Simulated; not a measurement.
## A trial form of Ta2Si

All numbers below come from DFT PBE, scalar-relativistic, plane waves, PAW. Cutoff 420 eV, Gaussian smearing, Γ-centred meshes. Cell and atoms relax first on a coarse mesh and then on a finer one. In between, the cell is made exact in the group found at 0.06 Å. In metals the finer mesh still leaves noise of several meV/atom or more. The steps can't lower the symmetry of their start. No spin polarisation.

Recipe of this trial structure of Ta2Si: random cell by space group and Wyckoff sites (P6/mmm, No. 191). The dimensions are guesses.

```cif
data_structure
_symmetry_space_group_name_H-M 'P6/mmm'
_symmetry_Int_Tables_number 191
_cell_length_a 3.2640
_cell_length_b 3.2640
_cell_length_c 6.4144
_cell_angle_alpha 90.000
_cell_angle_beta 90.000
_cell_angle_gamma 120.000
_cell_volume 59.18
loop_
_atom_site_label
_atom_site_type_symbol
_atom_site_symmetry_multiplicity
_atom_site_Wyckoff_symbol
_atom_site_fract_x
_atom_site_fract_y
_atom_site_fract_z
_atom_site_occupancy
Ta1 Ta 2 e 0.00000 0.00000 0.28930 1
Si1 Si 1 a 0.00000 0.00000 0.00000 1
```

The zero of energy is the elements' standard structures at the same level; no fitted shifts are applied.

Q: Describe the relaxed structure.

A: The symmetry stays P6/mmm (No. 191). The volume per atom shrinks by 4.8 %, from 19.7 to 18.8 Å³. The shortest distance goes from 1.86 Å (Ta–Si) to 2.51 Å (Ta–Si). The ratio c/a of the conventional cell changes by a factor of 1.38. The energy falls by about 3.7 eV/atom (the start's value is from the coarse mesh). Conventional cell: a = 2.883 Å, c = 7.829 Å. Ta is surrounded by 1 Si at 2.51 Å and 7 Ta at 2.80–2.88 Å; Si is surrounded by 2 Ta at 2.51 Å and 6 Si at 2.88 Å.

```
CELL_PARAMETERS angstrom
2.88333 0.00000 0.00000
-1.44167 2.49704 0.00000
0.00000 0.00000 7.82899
ATOMIC_POSITIONS crystal
Ta 0.00000 0.00000 0.32098
Ta 0.00000 0.00000 0.67902
Si 0.00000 0.00000 0.00000
```

Q: Give its energy and gap.

A:

* Energy over the elements: +0.67 eV/atom
* Gap on the 18×18×6 mesh of the 3-atom cell: 0 eV (a metal)

It can't be a ground state, since the elements alone are lower.

The last run used Gaussian smearing of 0.10 eV. These runs have no spin–orbit coupling, which can matter for Ta. Symmetry constrained the relaxation, so the result can be a saddle point. Another cell of Ta2Si relaxed alike, in P6_3/mmc, lies 0.79 eV/atom lower, so this cell isn't the stable form at this level.

Wall times, where recorded: PBE single point (3 atoms), 0.95 s; PBE cell relaxation (3 runs, 3 to 6 atoms), 9.5 to 36 s each. They ran on one thread of Intel Xeon 6975P-C (Granite Rapids). Launch command: `dft run input.yaml --threads 1 --pin off --max-ram 2560MiB --backend cpu --events-out ev --progress --plain --runs-dir out`. Each time covers all that its run computed. The hosts were shared with other jobs. The program was a development build.
